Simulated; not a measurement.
**MnN (rocksalt type): how the settings move a single-point run**

Question: which choices in the input matter for MnN (rocksalt type)?

Method: reference: DFT, PBE, all-electron LAPW, scalar-relativistic.

## (1) The structure to begin with

Symmetry: Fm-3m, No. 225, cubic system. The conventional cell has a = 4.051 Å, b = 4.051 Å, c = 4.051 Å, α = 90.00°, β = 90.00°, γ = 90.00°. Mn (site symmetry m-3m) is surrounded by 6 N at 2.03 Å. N (site symmetry m-3m) is surrounded by 6 Mn at 2.03 Å.

As a file:

```cif
data_structure
_symmetry_space_group_name_H-M 'Fm-3m'
_symmetry_Int_Tables_number 225
_cell_length_a 4.0512
_cell_length_b 4.0512
_cell_length_c 4.0512
_cell_angle_alpha 90.000
_cell_angle_beta 90.000
_cell_angle_gamma 90.000
_cell_volume 66.49
loop_
_atom_site_label
_atom_site_type_symbol
_atom_site_symmetry_multiplicity
_atom_site_Wyckoff_symbol
_atom_site_fract_x
_atom_site_fract_y
_atom_site_fract_z
_atom_site_occupancy
Mn1 Mn 4 a 0.00000 0.00000 0.00000 1
N1 N 4 b 0.50000 0.00000 0.00000 1
```

## (2) The reference run

Input file input.yaml:

```yaml
crystal:
  lattice:
    - [0.0, 2.0256139519, 2.0256139519]
    - [2.0256139519, 0.0, 2.0256139519]
    - [2.0256139519, 2.0256139519, 0.0]
  atoms:
    - { symbol: Mn, position: [0.0, 0.0, 0.0], spin: 4.0 }
    - { symbol: "N", position: [0.5, 0.5, 0.5] }
magnetization:
  spin_polarized: true
kpoints:
  mp_grid: { grid: [14, 14, 14] }
scf:
  occupations: { method: fermi_dirac, width: 0.05 }
hamiltonian:
  xc: pbe
  pseudopotentials: { kind: all_electron, lapw: { basis_error: 0.00025 } }
output:
  forces: true
  stress: true
  eigenvalues: true
```

Command:

```
dft run input.yaml --threads 1 --pin off --max-ram 3072MiB --backend cpu --events-out ev --progress --plain --runs-dir out
```

The main lines of its log:

```text
[...]
Basis set: ecut = 443.02438903762487 eV, 339 PW (Γ), exchange–correlation at level 2
[...]
Magnetic group: BNS 225.116 (UNI 1618), of the structure as read, at distance tolerance 2.6e-5 Å
k-points: 104 of 2744
[...]
SCF iter   1: F=—  HF=-33019.245314 eV  |F-HF|=—  |Δ(HF+E_count)|=         —  Δρ=7.50e-2 (↑7.50e-2 ↓5.55e-2)  dr2=2.27e0  dr2_m=1.67e-1  M=3.139 μB ∫|m|=3.142 μB  β_m=0.30  ethr=8.10e-3  ⟨swp⟩=2.0  Hψ=25572  notcnv=0
[...]
preconditioner: auto → none  [metal: Δε(μ)=0.003 eV  Ē_g=13.644 eV  σ=0.050 eV  W_gap=0.02  n_scr=8 (ndim 8)  ℏωp=31.5 eV  f_vac=0.000  D(μ)=1.17/eV (n_scr^D=14)  sad-step TF]
SCF iter   2: F=—  HF=-33018.690017 eV  |F-HF|=—  |Δ(HF+E_count)|=   5.55e-1  Δρ=4.26e-2 (↑4.26e-2 ↓3.22e-2)  dr2=4.71e-1  dr2_m=1.18e-1  M=3.019 μB ∫|m|=3.023 μB  β_m=0.41  ethr=8.10e-3  ⟨swp⟩=2.0  Hψ=11856  notcnv=0
[...]
SCF iter   9: F=—  HF=-33018.652599 eV  |F-HF|=—  |Δ(HF+E_count)|=   1.27e-6  Δρ=8.60e-6 (↑8.60e-6 ↓2.98e-6)  dr2=2.04e-8  dr2_m=1.29e-9  M=2.632 μB ∫|m|=2.642 μB  β_m=0.92  ethr=1.12e-8  ⟨swp⟩=2.0  Hψ=11540  notcnv=0
SCF iter  10: F=-33018.652599 eV  HF=-33018.652599 eV  |F-HF|=2.91e-11  |Δ(HF+E_count)|=   7.63e-9  Δρ=3.95e-7 (↑3.95e-7 ↓1.94e-7)  dr2=5.43e-12  dr2_m=1.29e-11  M=2.632 μB ∫|m|=2.642 μB  ethr=7.27e-11  ⟨swp⟩=2.3  Hψ=11644  notcnv=0
[...]
SCF converged after 10 iterations
Magnetization: 2.6323 μB (15.3162 up, 12.6838 down)
[...]
Free energy (F): -33018.652599 eV
[...]
E sigma→0 (E₀):  -33018.647966 eV
[...]
Fermi energy:    18.782390 eV
[...]
  P = ⅓ Tr σ = 8.5389 GPa (85.389 kbar)
[...]
```

Run time: 27 s. Hardware: 1 thread, shared host.

## (3) Variant: preconditioner kerker

input.yaml, as its differences from that of step 2:

```diff
@@ -14,2 +14,3 @@
   occupations: { method: fermi_dirac, width: 0.05 }
+  mixing: { preconditioner: kerker }
 hamiltonian:
```

Command:

```
dft run input.yaml --threads 1 --pin off --max-ram 3072MiB --backend cpu --events-out ev --progress --plain --runs-dir out
```

What it wrote, shortened:

```text
LAPW: plane waves up to 10.783 Å⁻¹, error target 2.5e-4 eV per atom; small_component_spin mean_spin; N in spheres of 0.907 Å, 7 of its electrons in bands, Dirac shells []; Mn in spheres of 1.118 Å, 21 of its electrons in bands, Dirac shells []
[...]
Pseudopotentials: kind: all_electron
Pseudopotential: Mn, LAPW, valence charge 21, Koelling and Harmon's equation, gaussian nucleus
Pseudopotential: N, LAPW, valence charge 7, Koelling and Harmon's equation, gaussian nucleus
Functional definition: PBE
[...]
Crystal: 2 atoms, lattice volume = 16.623 Å³
Basis set: ecut = 443.02438903762487 eV, 339 PW (Γ), exchange–correlation at level 2
Bands: 20, of which v1, the nominal top of the filled ones, is band 14 counted from 1 (13 counted from 0)
Symmetry: 48 space group operations
Space group: Fm-3m (ITA 225), of the structure as read, at distance tolerance 2.6e-5 Å
Magnetic group: BNS 225.116 (UNI 1618), of the structure as read, at distance tolerance 2.6e-5 Å
k-points: 104 of 2744
[...]
Starting moments: Σ|m| = 4 μB on 1 of 2 sites
[...]
spin=Collinear: Kerker preconditioning applied to the charge; magnetization (m = ρ↑ − ρ↓) channel mixes plain (no charge-response kernel on spin).
[...]
SCF iter   1: F=—  HF=-33019.245314 eV  |F-HF|=—  |Δ(HF+E_count)|=         —  Δρ=7.50e-2 (↑7.50e-2 ↓5.55e-2)  dr2=2.27e0  dr2_m=1.67e-1  M=3.139 μB ∫|m|=3.142 μB  β_m=0.30  ethr=8.10e-3  ⟨swp⟩=2.0  Hψ=25572  notcnv=0
[...]
the basis was enlarged: its passes take 1.9 MiB over the memory plan, 2 of 2 planned eigensolver slots
[...]
SCF iter  11: F=-33018.652599 eV  HF=-33018.652599 eV  |F-HF|=3.71e-10  |Δ(HF+E_count)|=  3.57e-10  Δρ=7.79e-7 (↑7.79e-7 ↓5.15e-7)  dr2=2.58e-10  dr2_m=8.27e-12  M=2.632 μB ∫|m|=2.642 μB  ethr=8.58e-12  ⟨swp⟩=2.0  Hψ=11540  notcnv=0
[...]
SCF converged after 11 iterations
Magnetization: 2.6323 μB (15.3162 up, 12.6838 down)
Absolute magnetization: 2.6419 μB (∫|ρ↑−ρ↓|)
Spin contamination: 0.0237 ħ² per cell (⟨S²⟩ above its minimum at these occupations)
Per-site moments (μB) at R_I (Å): [(2.4963087180657055, 1.1184283098292827), (0.060747333993916186, 0.9071856118867171)]
Free energy (F): -33018.652599 eV
[...]
E sigma→0 (E₀):  -33018.647966 eV
Entropy (-TS):   -0.009267 eV (-4.634 meV/atom)
Fermi energy:    18.782395 eV
[...]
--- Forces (eV/Å), atoms counted from 1 ---
  atom   1  Mn     0.00000000     0.00000000     0.00000000
  atom   2  N      0.00000000     0.00000000     0.00000000
[...]
--- Stress (GPa, compression-positive) ---
        8.539041      -0.000000      -0.000000
       -0.000000       8.539041      -0.000000
       -0.000000      -0.000000       8.539041
  P = ⅓ Tr σ = 8.5390 GPa (85.390 kbar)
--- Band table (eV; the first three rows and the last of 208) ---
  k-point 0 ↑: bands = ["-605.7059", "-605.7059", "-605.7059", "-358.7831", "-62.6671", "-31.3234", "-31.3234", "-31.3234", "0.4637", "15.3540", "15.3540", "15.3540", "16.4266", "16.4266", "16.9474", "16.9474", "16.9474", "24.9140", "34.3716", "37.7853"]
[...]
```

It took 28 s on 1 thread, shared host.

With the changed mixing the energy agrees within 0.5 meV/atom. Cost: 11 SCF cycles against 10.

## (4) Variant: occupations.method methfessel_paxton, occupations.width 0.15

input.yaml, as its differences from that of step 2:

```diff
@@ -13,3 +13,3 @@
 scf:
-  occupations: { method: fermi_dirac, width: 0.05 }
+  occupations: { method: methfessel_paxton, width: 0.15 }
 hamiltonian:
```

Command:

```
dft run input.yaml --threads 1 --pin off --max-ram 3072MiB --backend cpu --events-out ev --progress --plain --runs-dir out
```

What it wrote, shortened:

```text
LAPW: plane waves up to 10.783 Å⁻¹, error target 2.5e-4 eV per atom; small_component_spin mean_spin; N in spheres of 0.907 Å, 7 of its electrons in bands, Dirac shells []; Mn in spheres of 1.118 Å, 21 of its electrons in bands, Dirac shells []
[...]
Pseudopotentials: kind: all_electron
Pseudopotential: Mn, LAPW, valence charge 21, Koelling and Harmon's equation, gaussian nucleus
Pseudopotential: N, LAPW, valence charge 7, Koelling and Harmon's equation, gaussian nucleus
Functional definition: PBE
[...]
Crystal: 2 atoms, lattice volume = 16.623 Å³
Basis set: ecut = 443.02438903762487 eV, 339 PW (Γ), exchange–correlation at level 2
Bands: 20, of which v1, the nominal top of the filled ones, is band 14 counted from 1 (13 counted from 0)
Symmetry: 48 space group operations
Space group: Fm-3m (ITA 225), of the structure as read, at distance tolerance 2.6e-5 Å
[...]
SCF converged after 12 iterations
Magnetization: 2.6297 μB (15.3148 up, 12.6852 down)
Absolute magnetization: 2.6394 μB (∫|ρ↑−ρ↓|)
Spin contamination: 0.0237 ħ² per cell (⟨S²⟩ above its minimum at these occupations)
Per-site moments (μB) at R_I (Å): [(2.494332153604681, 1.1184283098292827), (0.06050323207185482, 0.9071856118867171)]
Free energy (F): -33018.647702 eV
[...]
E sigma→0 (E₀):  -33018.648065 eV
Entropy (-TS):   0.001452 eV (0.726 meV/atom)
Fermi energy:    18.785194 eV
[...]
--- Forces (eV/Å), atoms counted from 1 ---
  atom   1  Mn    -0.00000000    -0.00000000     0.00000000
  atom   2  N      0.00000000    -0.00000000    -0.00000000
[...]
--- Stress (GPa, compression-positive) ---
        8.390527      -0.000000       0.000000
       -0.000000       8.390527      -0.000000
        0.000000      -0.000000       8.390527
  P = ⅓ Tr σ = 8.3905 GPa (83.905 kbar)
--- Band table (eV; the first three rows and the last of 208) ---
[... band rows left out ...]
[...]
```

It took 29 s on 1 thread, shared host.

Changing the smearing hardly moves the energy: 0.0 meV/atom. Cost: 12 SCF cycles against 10.

## (5) Comparison

```
                                                            run     ending       energy change  pressure (GPa)  abs. moment (μB)  force (eV/Å)  cycles  time
                                                      reference  converged                   0             8.5              2.64          0.00      10  27 s
                                       1: preconditioner kerker  converged        0.0 meV/atom             8.5              2.64          0.00      11  28 s
2: occupations.method methfessel_paxton, occupations.width 0.15  converged  0.0 meV/atom (σ→0)             8.4              2.64          0.00      12  29 s
```

Residual by cycle in the longest SCF loop of each run; runs are numbered as in the table. The quantity is the density residual dr2, in eV.

```
cycle  reference    run 1    run 2
    1       2.27     2.27     2.27
    2      0.471    0.471     0.47
    3     0.0908    0.159   0.0913
    4     0.0143  0.00623   0.0143
    5     6.2e-4   7.6e-4   6.8e-4
    6     1.2e-4   6.2e-5   7.8e-5
    7     5.0e-5   4.2e-6   1.5e-4
    8     3.1e-6   4.6e-7  0.00266
    9     2.0e-8   1.2e-7   5.2e-6
   10    5.4e-12   2.4e-9   2.3e-7
   11          -  2.6e-10   1.1e-7
   12          -        -   1.2e-9
```

Of the converged runs whose energies compare with the reference's, none moves it noticeably. The pressure spans 8.4 to 8.5 GPa over the reference and the converged variants.
